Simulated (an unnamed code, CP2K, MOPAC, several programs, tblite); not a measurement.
Energy against volume for MgZnTe₂, ordered on the zincblende lattice (P-4m2) with 4 atoms a cell, at fixed shape and fractional coordinates, computed by several methods (PBE and r2SCAN, where shown, with plane waves in the unnamed code); the cell shown is that of r2SCAN. With free coordinates or axes held, a curve is too stiff, and on another method's shape its minimum isn't the method's own volume. It is tetragonal, P-4m2 (No. 115); conventional cell a = 4.433 Å, c = 6.342 Å, 31.15 Å³ an atom. Mg has 4 Te at 2.78 Å; Te has 2 Zn at 2.67 Å and 2 Mg at 2.78 Å; Zn has 4 Te at 2.67 Å. (Calculated; spin-unpolarised; the phase may be known or hypothetical.) Energies count from each curve's lowest point; fits are third-order Birch-Murnaghan.

```cif
data_structure
_symmetry_space_group_name_H-M 'P-4m2'
_symmetry_Int_Tables_number 115
_cell_length_a 4.4327
_cell_length_b 4.4327
_cell_length_c 6.3420
_cell_angle_alpha 90.000
_cell_angle_beta 90.000
_cell_angle_gamma 90.000
_cell_volume 124.61
loop_
_atom_site_label
_atom_site_type_symbol
_atom_site_symmetry_multiplicity
_atom_site_Wyckoff_symbol
_atom_site_fract_x
_atom_site_fract_y
_atom_site_fract_z
_atom_site_occupancy
Mg1 Mg 1 a 0.00000 0.00000 0.00000 1
Te1 Te 2 g 0.00000 0.50000 0.26494 1
Zn1 Zn 1 c 0.50000 0.50000 0.50000 1
```

GFN1-xTB (tblite), on the shape of the cell shown, as a cluster of 32 atoms at the zone centre:
```tsv
V (Å³/atom)	E (meV/atom)
27.415	98.14
29.284	24.98
31.153	0.00
33.023	8.75
34.892	41.66
```
V₀ = 31.51 Å³ an atom and B₀ = 45 GPa.

light PBE (260 eV, its own mesh), on the shape of the cell shown:
```tsv
V (Å³/atom)	E (meV/atom)
28.661	103.56
29.907	46.02
31.153	0.00
32.400	2.33
33.646	24.59
34.892	24.33
```
The points scatter about a smooth fit, as a low cutoff and a light mesh can make them, so no fit is quoted.

PM7 (MOPAC), on the shape of the cell shown, as a cluster of 32 atoms at the zone centre:
```tsv
V (Å³/atom)	E (meV/atom)
27.415	0.00
29.284	279.20
31.153	597.32
33.023	942.39
34.892	1293.57
```
The lowest point is an end point, so the minimum isn't bracketed.

**Question.** r2SCAN, on the shape of its own relaxed cell, gives
```tsv
V (Å³/atom)	E (meV/atom)
29.284	16.65
30.219	3.91
31.153	0.00
32.088	3.61
33.023	13.64
```
What equilibrium volume and bulk modulus follow?

**Answer.** V₀ = 31.15 Å³ an atom and B₀ = 43 GPa.

PBE/SZV (CP2K), on the shape of the cell shown:
```csv
V (Å³/atom),E (meV/atom)
27.415,195.98
29.284,88.08
31.153,28.52
33.023,3.02
34.892,0.00
```
The lowest point is an end point, so the minimum isn't bracketed.

Wall-clock times, where recorded: PBE single point in the unnamed code (6 runs, 4 atoms), 0.61 to 1 s each on 2 threads; r2SCAN single point in the unnamed code (5 runs, 4 atoms), 12 to 14 s each on 2 threads. They ran on Arm Neoverse V2. The hosts were shared, and the unnamed code was a development build.
